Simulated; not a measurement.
The calculation used an electronic-structure code, DFT PBE, scalar-relativistic, plane waves, PAW. Cutoff 420 eV, Γ-centred meshes of about 0.25 Å⁻¹ or finer for metals and 0.3 Å⁻¹ for insulators (2π included), Gaussian smearing. No spin polarisation.

All energies are static (0 K, no zero-point motion).

Two relaxed structures of KRb:

A. Space group Fd-3m (No. 227), cubic, a = 10.937 Å. K is surrounded by 4 Rb at 4.74 Å, 4 K at 4.74 Å and 6 Rb at 5.47 Å; around Rb lie 4 K at 4.74 Å, 4 Rb at 4.74 Å and 6 K at 5.47 Å.

B. Space group Pm-3m (No. 221), cubic, a = 5.478 Å. K is surrounded by 8 Rb at 4.74 Å and 6 K at 5.48 Å; Rb has 8 K at 4.74 Å and 6 Rb at 5.48 Å.

Question: Which would you expect to be lower, and how large is the difference?

Answer: They are level within the accuracy (2 meV/atom apart, with B the lower in these runs). A has the NaTl (B32) type, space group Fd-3m (No. 227), 81.8 Å³/atom and no gap on its mesh; B has the caesium chloride type, space group Pm-3m (No. 221), 82.2 Å³/atom and no gap. Both come from trial cells of a structure search.

The k mesh leaves some 4 meV/atom of noise in the energy of each metallic cell. Cells relaxed within their symmetry can be saddle points.

Run times: of two of the runs behind this (PBE cell relaxation; inputs of 2 to 4 atoms), the shorter needed 5.8 s of wall time and the longer 15 s, on one thread of Intel Xeon Platinum 8488C (Sapphire Rapids). The hosts were shared, so the times are rough. The program was a development build.
